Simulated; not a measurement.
Computed with DFT PBE, scalar-relativistic, plane waves, PAW. All cells share a 420 eV cutoff and Γ-centred k meshes spaced at most about 0.3 Å⁻¹ (about 0.25 or finer for metals, 2π included). No spin polarisation.

Each guess is relaxed in cell and atoms at zero pressure, on a coarse mesh first where it starts far from rest and then on a converged one. The steps can't lower the symmetry of the start, but it can rise. Energies are static (0 K, no zero-point motion).

Two unrelaxed guesses for Al3B2Sb5:

Guess 1.

```
CELL_PARAMETERS angstrom
-1.95940 1.95940 13.85507
1.95940 -1.95940 13.85507
1.95940 1.95940 -13.85507
ATOMIC_POSITIONS crystal
Al 0.25000 0.75000 0.50000
Al 0.45000 0.95000 0.50000
Al 0.05000 0.55000 0.50000
B 0.85000 0.35000 0.50000
B 0.65000 0.15000 0.50000
Sb 0.60000 0.60000 0.00000
Sb 0.20000 0.20000 0.00000
Sb 0.80000 0.80000 0.00000
Sb 0.40000 0.40000 0.00000
Sb 0.00000 0.00000 0.00000
```

Guess 2.

```
CELL_PARAMETERS angstrom
-1.95940 1.95940 13.85507
1.95940 -1.95940 13.85507
1.95940 1.95940 -13.85507
ATOMIC_POSITIONS crystal
Al 0.15000 0.65000 0.50000
Al 0.75000 0.25000 0.50000
Al 0.35000 0.85000 0.50000
B 0.55000 0.05000 0.50000
B 0.95000 0.45000 0.50000
Sb 0.00000 0.00000 0.00000
Sb 0.60000 0.60000 0.00000
Sb 0.20000 0.20000 0.00000
Sb 0.80000 0.80000 0.00000
Sb 0.40000 0.40000 0.00000
```

Problem. Do they relax into the same structure? If not, which is lower?

Solution. No. Guess 2 ends lower, by 25 meV/atom. Guess 1: I-4m2 at 21.3 Å³/atom → I-4m2 at 25.2 Å³/atom; Guess 2: I-4m2 at 21.3 Å³/atom → I-4m2 at 25.1 Å³/atom. Counting Sb atoms around Al and B (those within 1.25 times the shortest such distance or 1.15 times the sum of covalent radii, 1.27 where that leaves under three), the end of guess 1 and the end of guess 2 both have Al 4, B 4. End of guess 1. Conventional cell: a = 4.096 Å, c = 30.026 Å. Around Al on a site of symmetry -4m2 lie 4 Sb at 2.64 Å; B is surrounded by 4 Sb at 2.40 Å; Sb on a site of symmetry 2mm has 2 B at 2.40 Å and 2 Al at 2.65 Å; 3 more sites not described. End of guess 2. Conventional cell: a = 4.099 Å, c = 29.828 Å. Al on a site of symmetry -4m2 is surrounded by 4 Sb at 2.63 Å; around B lie 4 Sb at 2.39–2.40 Å; Sb on a site of symmetry 2mm has 4 Al at 2.63 Å; 3 more sites not described.

Ends held by symmetry can be saddle points. Even the lowest of the cells shown lies +0.19 eV/atom against the elements. The k mesh leaves some 4 meV/atom of noise in the energy of each metallic cell. Spin–orbit coupling, which can matter for Sb, is left out. Some candidate types were left out of the draw beforehand, so a known form may be missing.
